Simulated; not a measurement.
Ge started on a P site in zincblende GaP, 64 atoms, charge −1

All numbers come from an electronic-structure code (PAW, plane waves, no spin–orbit coupling) at the single k point (¼, ¼, ¼) without its symmetry partners. The atoms were relaxed with PBEsol in a fixed cell; other functionals are single points on those atoms unless said otherwise. The valence top and gap of the host come from its small cell on a dense mesh, with the band extrema sought between the mesh points, lined up by the mean potential, PBEsol gap 1.45 eV, HSE06 gap 2.24 eV. The charge correction uses an assumed dielectric constant of 11.1.

Relaxed structure:

```yaml
crystal:
  lattice:
    - [10.87698, 0.00000, 0.00000]
    - [0.00000, 10.87698, 0.00000]
    - [0.00000, 0.00000, 10.87698]
  atoms:
    - { symbol: Ga, position: [0.99942, 0.99958, 0.99970] }
    - { symbol: Ga, position: [0.00037, 0.00053, 0.50049] }
    - { symbol: Ga, position: [0.00038, 0.50064, 0.00055] }
    - { symbol: Ga, position: [0.99933, 0.50002, 0.50025] }
    - { symbol: Ga, position: [0.50039, 0.00053, 0.00040] }
    - { symbol: Ga, position: [0.49974, 0.99941, 0.50000] }
    - { symbol: Ga, position: [0.49995, 0.50015, 0.99968] }
    - { symbol: Ga, position: [0.49963, 0.49996, 0.49964] }
    - { symbol: Ga, position: [0.25006, 0.25026, 0.99996] }
    - { symbol: Ga, position: [0.24958, 0.24986, 0.50080] }
    - { symbol: Ga, position: [0.24897, 0.74983, 0.00064] }
    - { symbol: Ga, position: [0.25061, 0.75005, 0.49993] }
    - { symbol: Ga, position: [0.74966, 0.24914, 0.00077] }
    - { symbol: Ga, position: [0.75001, 0.25069, 0.49995] }
    - { symbol: Ga, position: [0.74962, 0.74963, 0.99865] }
    - { symbol: Ga, position: [0.75043, 0.75046, 0.49892] }
    - { symbol: Ga, position: [0.25025, 0.99993, 0.25020] }
    - { symbol: Ga, position: [0.24899, 0.00067, 0.74966] }
    - { symbol: Ga, position: [0.24969, 0.50074, 0.24980] }
    - { symbol: Ga, position: [0.25085, 0.50011, 0.75019] }
    - { symbol: Ga, position: [0.74962, 0.00051, 0.24899] }
    - { symbol: Ga, position: [0.74953, 0.99863, 0.74961] }
    - { symbol: Ga, position: [0.75010, 0.50008, 0.25099] }
    - { symbol: Ga, position: [0.75032, 0.49852, 0.75053] }
    - { symbol: Ga, position: [0.00008, 0.25015, 0.25028] }
    - { symbol: Ga, position: [0.00064, 0.24912, 0.74992] }
    - { symbol: Ga, position: [0.00066, 0.74967, 0.24915] }
    - { symbol: Ga, position: [0.99879, 0.74951, 0.74960] }
    - { symbol: Ga, position: [0.50067, 0.24968, 0.24976] }
    - { symbol: Ga, position: [0.50002, 0.25091, 0.75023] }
    - { symbol: Ga, position: [0.50013, 0.75012, 0.25063] }
    - { symbol: Ga, position: [0.49866, 0.75036, 0.75036] }
    - { symbol: P, position: [0.12468, 0.12473, 0.12471] }
    - { symbol: P, position: [0.12475, 0.12508, 0.62460] }
    - { symbol: P, position: [0.12493, 0.62466, 0.12494] }
    - { symbol: P, position: [0.12502, 0.62482, 0.62492] }
    - { symbol: P, position: [0.62448, 0.12486, 0.12488] }
    - { symbol: P, position: [0.62469, 0.12496, 0.62486] }
    - { symbol: P, position: [0.62500, 0.62482, 0.12502] }
    - { symbol: P, position: [0.37489, 0.37494, 0.12523] }
    - { symbol: P, position: [0.37403, 0.37405, 0.62396] }
    - { symbol: P, position: [0.37483, 0.87496, 0.12478] }
    - { symbol: P, position: [0.37327, 0.87636, 0.62587] }
    - { symbol: P, position: [0.87496, 0.37480, 0.12498] }
    - { symbol: P, position: [0.87632, 0.37329, 0.62592] }
    - { symbol: P, position: [0.87459, 0.87445, 0.12455] }
    - { symbol: P, position: [0.87585, 0.87582, 0.62346] }
    - { symbol: P, position: [0.37475, 0.12525, 0.37500] }
    - { symbol: P, position: [0.37457, 0.12493, 0.87489] }
    - { symbol: P, position: [0.37385, 0.62417, 0.37383] }
    - { symbol: P, position: [0.37352, 0.62597, 0.87655] }
    - { symbol: P, position: [0.87482, 0.12483, 0.37470] }
    - { symbol: P, position: [0.87443, 0.12442, 0.87459] }
    - { symbol: P, position: [0.87650, 0.62593, 0.37363] }
    - { symbol: P, position: [0.87574, 0.62338, 0.87577] }
    - { symbol: P, position: [0.12501, 0.37499, 0.37494] }
    - { symbol: P, position: [0.12476, 0.37489, 0.87500] }
    - { symbol: P, position: [0.12478, 0.87508, 0.37479] }
    - { symbol: P, position: [0.12429, 0.87468, 0.87462] }
    - { symbol: P, position: [0.62385, 0.37405, 0.37403] }
    - { symbol: P, position: [0.62571, 0.37349, 0.87677] }
    - { symbol: P, position: [0.62576, 0.87650, 0.37353] }
    - { symbol: P, position: [0.62325, 0.87578, 0.87578] }
    - { symbol: Ge, position: [0.62538, 0.62518, 0.62537] }
```

Chemical potentials μ are those of reference phases of the elements at zero temperature by the same functional (the usual solids, diamond for C, grey Sn, and the molecules H2, N2, O2, F2, Cl2, Br2 and S8).

```
functional  E(defect) − E(host) − Σ nμ + q·E_VBM (eV)  monopole (eV)  alignment (eV)  formation energy at E_F = VBM (eV)  moment (μB)              wall time, shared host
    PBEsol                                       1.80           0.17           -0.03                                1.94  0 (no spin)  6.1 s on NVIDIA GB300 (relaxation)
     HSE06                                       2.51           0.17           -0.02                                2.66  0 (no spin)                34 s on NVIDIA GB300
```

How does the monopole term follow by hand for this cubic cell?

q²·α·e²/(4πε₀)/(2εL) with the Madelung constant α = 2.837 and e²/4πε₀ = 14.40 eV·Å: 1 × 2.837 × 14.40 / (2 × 11.1 × 10.877) = 0.17 eV.

HSE06 one-electron levels near the gap (the ten most localised at most), from the host's valence top, not corrected for the charge's images:

| level (eV) | spin | filling | atoms sharing it | element of the atom with most weight |
| --- | --- | --- | --- | --- |
| 0.00 | both | 2.00 | 22.6 | spread |
| 0.00 | both | 2.00 | 22.7 | spread |

All elements are taken at their own reference at once; growth conditions shift these energies, within the limits that competing phases set.

One k point and a cell of this size can leave errors of several tenths of an eV in such numbers.
